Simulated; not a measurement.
Molecular dynamics on a 2×2×1 supercell (16 atoms) of Zn₂SeS (ordering on wurtzite), relaxed with r2SCAN. Forces come from PBEsol in a plane-wave code: constant energy and volume (NVE), velocities drawn at 200 K, steps of 2 fs. Computed, non-magnetic; the trajectory is short and the cell small, so nothing here is a converged average. The structure comes from a prototype and may be hypothetical.

```yaml
crystal:
  lattice:
    - [7.8060337304, 0.0, 0.0]
    - [-3.9030168652, 6.7602235133, 0.0]
    - [0.0, 0.0, 6.410901678]
  atoms:
    - { symbol: S, position: [0.3333333333, 0.1666666667, 0.0009316474] }
    - { symbol: Se, position: [0.1666666667, 0.3333333333, 0.4978310186] }
    - { symbol: Zn, position: [0.3333333333, 0.1666666667, 0.6368359439] }
    - { symbol: Zn, position: [0.1666666667, 0.3333333333, 0.11440139] }
    - { symbol: S, position: [0.3333333333, 0.6666666667, 0.0009316474] }
    - { symbol: Se, position: [0.1666666667, 0.8333333333, 0.4978310186] }
    - { symbol: Zn, position: [0.3333333333, 0.6666666667, 0.6368359439] }
    - { symbol: Zn, position: [0.1666666667, 0.8333333333, 0.11440139] }
    - { symbol: S, position: [0.8333333333, 0.1666666667, 0.0009316474] }
    - { symbol: Se, position: [0.6666666667, 0.3333333333, 0.4978310186] }
    - { symbol: Zn, position: [0.8333333333, 0.1666666667, 0.6368359439] }
    - { symbol: Zn, position: [0.6666666667, 0.3333333333, 0.11440139] }
    - { symbol: S, position: [0.8333333333, 0.6666666667, 0.0009316474] }
    - { symbol: Se, position: [0.6666666667, 0.8333333333, 0.4978310186] }
    - { symbol: Zn, position: [0.8333333333, 0.6666666667, 0.6368359439] }
    - { symbol: Zn, position: [0.6666666667, 0.8333333333, 0.11440139] }
kpoints:
  mp_grid: { grid: [3, 3, 2] }
hamiltonian:
  xc: pbesol
scf:
  occupations: { method: fermi_dirac, width: 0.02 }
md:
  ensemble: nve
  temperature: 200
  timestep: 2.0
  n_steps: 20
  initial_velocities: maxwell_boltzmann
  seed: 6140
```

Run as `dft run input.yaml --threads 4 --pin off --max-ram 3686MiB --backend cpu --events-out ev --progress --plain --runs-dir out`. Wall time 2.8 min on 4 threads of Arm Neoverse V1 (shared host); peak host memory 1.3 GiB.

Task: How do temperature and energy develop?

Result: The temperature starts at 200 K, is lowest at step 16 (44 K, 32 fs) and ends at 58 K. The atoms start on their lattice sites with kinetic energy alone, so much of it first passes into potential energy. The conserved energy stays within 0.04 meV an atom. By the last step the atoms have moved 0.07 Å in the root mean square, the drift of the whole cell taken out, 0.10 Å at most.
```csv
step,t (fs),T (K),free energy F from step 0 (meV/atom),kinetic energy (meV/atom),largest force (eV/Å)
0,0,200,0.0,24.2,0.01
1,2,198,0.2,24.0,0.14
2,4,194,0.7,23.5,0.29
3,6,187,1.6,22.6,0.43
4,8,177,2.8,21.5,0.57
5,10,165,4.2,20.0,0.71
6,12,152,5.9,18.4,0.84
7,14,137,7.7,16.6,0.97
8,16,122,9.5,14.7,1.08
9,18,106,11.4,12.9,1.18
10,20,92,13.2,11.1,1.26
11,22,78,14.8,9.5,1.32
12,24,67,16.2,8.1,1.35
13,26,57,17.3,6.9,1.37
14,28,50,18.2,6.1,1.35
15,30,46,18.7,5.5,1.32
16,32,44,19.0,5.3,1.27
17,34,44,18.9,5.4,1.19
18,36,47,18.6,5.7,1.10
19,38,51,18.0,6.2,1.10
20,40,58,17.3,7.0,1.09
```

Positions (Å) and forces (eV/Å) at step 20:
```
S    1.920   1.137  -0.046     0.416  -0.360   0.699
Se   0.007   2.311   3.189    -0.271  -0.290   0.139
Zn   1.899   1.178   4.119     0.126  -0.272  -0.507
Zn   0.063   2.195   0.786    -0.494   0.176  -0.321
S   -0.007   4.457  -0.006    -0.196   0.176   0.165
Se  -1.981   5.588   3.182     0.618   0.869   0.225
Zn   0.014   4.557   4.077    -0.006  -0.103   0.202
Zn  -1.973   5.632   0.823     0.051  -0.097  -0.821
S    5.827   1.064   0.054     0.222   0.305  -0.338
Se   3.881   2.258   3.213     0.002  -0.203  -0.392
Zn   5.842   1.131   4.067     0.108  -0.053   0.218
Zn   3.928   2.321   0.681    -0.107  -0.439   0.241
S    3.853   4.491  -0.072     0.509   0.272   0.265
Se   1.977   5.604   3.191    -0.101   0.366  -0.113
Zn   3.953   4.528   4.009    -0.553  -0.412   0.383
Zn   1.966   5.572   0.736    -0.325   0.065  -0.044
```
